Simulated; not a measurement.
The calculation used an electronic-structure code, DFT PBE, scalar-relativistic, plane waves, PAW, and for the lanthanide a 4f-in-core norm-conserving potential. All cells share a 690 eV cutoff and Γ-centred k meshes spaced at most about 0.3 Å⁻¹ (about 0.25 or finer for metals, 2π included). Spin is collinear in cells that carry moments; the others ran without spin or lost their moments.

These are static total energies at zero pressure.

Two relaxed structures of TbRuF₃:

1. (no moments)

```yaml
crystal:
  lattice:
    - [4.00628, 0.00000, 0.00000]
    - [0.00000, 4.00628, 0.00000]
    - [0.00000, 0.00000, 5.22793]
  atoms:
    - { symbol: Tb, position: [0.50000, 0.50000, 0.00000] }
    - { symbol: Ru, position: [0.50000, 0.50000, 0.50000] }
    - { symbol: F, position: [0.00000, 0.50000, 0.50000] }
    - { symbol: F, position: [0.50000, 0.00000, 0.50000] }
    - { symbol: F, position: [0.00000, 0.00000, 0.00000] }
```

2. (parallel moments up to 2.6 μB)

```yaml
crystal:
  lattice:
    - [4.46457, 0.00000, 0.00000]
    - [0.00000, 4.46457, 0.00000]
    - [0.00000, 0.00000, 4.46457]
  atoms:
    - { symbol: Tb, position: [0.50000, 0.50000, 0.50000] }
    - { symbol: Ru, position: [0.00000, 0.00000, 0.00000] }
    - { symbol: F, position: [0.00000, 0.50000, 0.50000] }
    - { symbol: F, position: [0.50000, 0.00000, 0.50000] }
    - { symbol: F, position: [0.50000, 0.50000, 0.00000] }
```

Question: Which would you expect to be lower, and how large is the difference?

Answer: Cell 2 is lower, by 297 meV/atom. Cell 1 has space group P4/mmm (No. 123), 16.8 Å³/atom and no gap on its mesh; cell 2 has the cubic perovskite type, space group Pm-3m (No. 221), 17.8 Å³/atom and no gap. Counting F atoms around Ru and Tb (those within 1.25 times the shortest such distance or 1.15 times the sum of covalent radii, 1.27 where that leaves under three; a plus sign parts nearer from farther groups; the shortest distance is added where it exceeds 1.18 times the sum of covalent radii), cell 1 has Tb 4+8, Ru 4 and cell 2 has Tb 6, Ru 12 from 3.2 Å. Their magnetic states differ too, which can make part of the margin. The lower one is the more open, so pressure narrows the difference. Both come from invented guesses.

The magnetic state reached may not be the lowest. Cells relaxed within their symmetry can be saddle points. Some types were kept out of the candidates beforehand, so the set may lack a known form.

The lanthanide is trivalent by construction, without f bands, f moments or other valences.
